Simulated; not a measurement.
**ZrAl2: from a trial structure to a relaxed crystal**

Computed with DFT PBE, scalar-relativistic, plane waves, PAW. Cutoff 420 eV, Γ-centred k mesh, Gaussian smearing, no spin polarisation in the final step.

ZrAl2 was placed on the quartz structure type (P3_121, No. 152), with Zr in place of Si, Al in place of O, at a guessed volume.

```yaml
crystal:
  lattice:
    - [5.70118, 0.00000, 0.00000]
    - [-2.85059, 4.93737, 0.00000]
    - [0.00000, 0.00000, 6.27211]
  atoms:
    - { symbol: Zr, position: [0.46500, 0.00000, 0.33333] }
    - { symbol: Zr, position: [0.00000, 0.46500, 0.66667] }
    - { symbol: Zr, position: [0.53500, 0.53500, 0.00000] }
    - { symbol: Al, position: [0.41500, 0.27200, 0.21300] }
    - { symbol: Al, position: [0.72800, 0.14300, 0.54633] }
    - { symbol: Al, position: [0.85700, 0.58500, 0.87967] }
    - { symbol: Al, position: [0.27200, 0.41500, 0.78700] }
    - { symbol: Al, position: [0.14300, 0.72800, 0.45367] }
    - { symbol: Al, position: [0.58500, 0.85700, 0.12033] }
```

Cell and atoms relax at zero pressure; the relaxation can't lower the symmetry of the start. After a coarse first stage the cell is made exact in the group found at 0.06 Å.

The zero of energy is the elements' standard structures at the same level; no fitted shifts are applied.

(1) What does it relax into?

(2) What are its volume, energy, density and gap?

Answers

(1) It ends in P6_422 (No. 181). Conventional cell: a = 5.216 Å, c = 7.414 Å. Around Zr lie 6 Al at 2.86–2.89 Å, 4 Al at 3.07 Å and 4 Zr at 3.59 Å; around Al lie 3 Zr at 2.86–2.89 Å, 4 Al at 2.90–2.96 Å, 2 Zr at 3.07 Å, 1 Al at 3.25 Å, 2 Al at 3.44 Å and 2 Al at 3.75 Å.

```cif
data_structure
_symmetry_space_group_name_H-M 'P6_422'
_symmetry_Int_Tables_number 181
_cell_length_a 5.2160
_cell_length_b 5.2160
_cell_length_c 7.4136
_cell_angle_alpha 90.000
_cell_angle_beta 90.000
_cell_angle_gamma 120.000
_cell_volume 174.68
loop_
_atom_site_label
_atom_site_type_symbol
_atom_site_symmetry_multiplicity
_atom_site_Wyckoff_symbol
_atom_site_fract_x
_atom_site_fract_y
_atom_site_fract_z
_atom_site_occupancy
Zr1 Zr 3 c 0.50000 0.00000 0.00000 1
Al1 Al 6 i 0.18013 0.36025 0.00000 1
```

(2) The volume per atom is 19.41 Å³, the density is 4.14 g/cm³ and the energy over the elements is -0.15 eV/atom. The gap on the 9×9×6 mesh is 0 eV (a metal).

The final run used a 9×9×6 mesh on its 9-atom cell and 0.10 eV smearing. For metals, differences of a few meV/atom aren't resolved. A structure relaxed within its symmetry needn't be a true minimum. The steps took of the order of 2.9 core-minutes in all.